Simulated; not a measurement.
# What a trial cell of Ca3Cu relaxes into

Theory: DFT PBE, scalar-relativistic, plane waves, PAW. Cutoff 420 eV, Γ-centred k mesh, Gaussian smearing, no spin polarisation in the final step.

The start puts Ca3Cu on the BiF3 (D0_3) structure type (Fm-3m, No. 225), with Cu in place of Bi, Ca in place of F, at a guessed volume.

```
Ca Cu
1.0
     0.00000    3.81785    3.81785
     3.81785    0.00000    3.81785
     3.81785    3.81785    0.00000
Ca Cu
3 1
Direct
  0.50000 0.50000 0.50000
  0.25000 0.25000 0.25000
  0.75000 0.75000 0.75000
  0.00000 0.00000 0.00000
```

Cell and atoms relax at zero pressure; the relaxation can't lower the symmetry of the start.

Energies over the elements count from the elements' standard structures at the same level, with no empirical corrections.

(1) Which crystal results?

(2) What are its volume, energy, density and gap?

## Answers

(1) It keeps Fm-3m (No. 225). The result has the BiF3 (D0_3) structure. Conventional cell: a = 7.895 Å. Ca on Wyckoff site b (1 atom of the primitive cell) is coordinated by 8 Ca at 3.42 Å and 6 Cu at 3.95 Å; Ca on Wyckoff site c (2 atoms of the primitive cell) is coordinated by 4 Ca at 3.42 Å, 4 Cu at 3.42 Å and 6 Ca at 3.95 Å; around Cu lie 8 Ca at 3.42 Å and 6 Ca at 3.95 Å.

```
Ca Cu
1.0
     0.00000    3.94767    3.94767
     3.94767    0.00000    3.94767
     3.94767    3.94767    0.00000
Ca Cu
3 1
Cartesian
  3.9477 3.9477 3.9477
  1.9738 1.9738 1.9738
  5.9215 5.9215 5.9215
  0.0000 0.0000 0.0000
```

(2) The volume per atom is 30.76 Å³. The density is 2.48 g/cm³ and the energy over the elements is 0.21 eV/atom. The gap on the 10×10×10 mesh is 0 eV (a metal).

The final run used a 10×10×10 mesh on its 4-atom cell and 0.10 eV smearing. For metals, differences of a few meV/atom aren't resolved. Symmetry constrained the relaxation, so the result can be a saddle point.

Cost: 3 runs of about 1.4 core-minutes in all, on Arm Neoverse V1 (shared hosts).